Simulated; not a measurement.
# What a trial cell of NiSn2 relaxes into

Theory: DFT PBE, scalar-relativistic, plane waves, PAW. Cutoff 420 eV, Γ-centred k mesh, Gaussian smearing, no spin polarisation in the final step.

The start puts NiSn2 on the beta-cristobalite structure type (Fd-3m, No. 227), with Ni in place of Si, Sn in place of O, at a guessed volume.

```yaml
crystal:
  lattice:
    - [0.00000, 4.35168, 4.35168]
    - [4.35168, 0.00000, 4.35168]
    - [4.35168, 4.35168, 0.00000]
  atoms:
    - { symbol: Ni, position: [0.50000, 0.50000, 0.50000] }
    - { symbol: Ni, position: [0.75000, 0.75000, 0.75000] }
    - { symbol: Sn, position: [0.62500, 0.62500, 0.62500] }
    - { symbol: Sn, position: [0.12500, 0.62500, 0.62500] }
    - { symbol: Sn, position: [0.62500, 0.62500, 0.12500] }
    - { symbol: Sn, position: [0.62500, 0.12500, 0.62500] }
```

Steps on the 4×4×4 mesh (6 atoms). 10 of 10 steps are shown, and the free energy counts from the last. Trial steps that were taken back and renewals of the plane-wave basis can be among the rows.

```
step  ΔF (meV/atom) V (Å³/atom) P (GPa)
   1         3766.4        27.47    83.36
   2         2100.1        31.62    48.78
   3         1049.1        36.24    26.48
   4          460.9        41.43    11.35
   5          276.4        47.09    -0.10
   6           98.4        47.09     5.11
   7           30.5        50.02     2.53
   8            2.5        53.27     0.46
   9            1.6        54.18    -0.02
  10            0.0        54.18    -0.03
```

A final relaxation ran on a 4×4×4 mesh. The relaxed crystal, Fd-3m (No. 227):

```cif
data_structure
_symmetry_space_group_name_H-M 'Fd-3m:1'
_symmetry_Int_Tables_number 227
_cell_length_a 10.9149
_cell_length_b 10.9149
_cell_length_c 10.9149
_cell_angle_alpha 90.000
_cell_angle_beta 90.000
_cell_angle_gamma 90.000
_cell_volume 1300.34
loop_
_atom_site_label
_atom_site_type_symbol
_atom_site_symmetry_multiplicity
_atom_site_Wyckoff_symbol
_atom_site_fract_x
_atom_site_fract_y
_atom_site_fract_z
_atom_site_occupancy
Ni1 Ni 8 a 0.50000 0.00000 0.50000 1
Sn1 Sn 16 c 0.12500 0.12500 0.12500 1
```

```yaml
Volume_per_atom: 54.18 Å³
Density: 3.03 g/cm³
Energy_over_the_elements: 0.456 eV/atom
Gap_on_the_4×4×4_mesh: 0.69 eV
```

The zero of energy is the elements' standard structures at the same level; no fitted shifts are applied.

The final run used a 4×4×4 mesh on its 6-atom cell and 0.02 eV smearing.

A structure relaxed within its symmetry needn't be a true minimum.

Cost: 3 runs of about 1.1 core-minutes in all, on Intel Xeon 6975P-C (Granite Rapids) (shared hosts).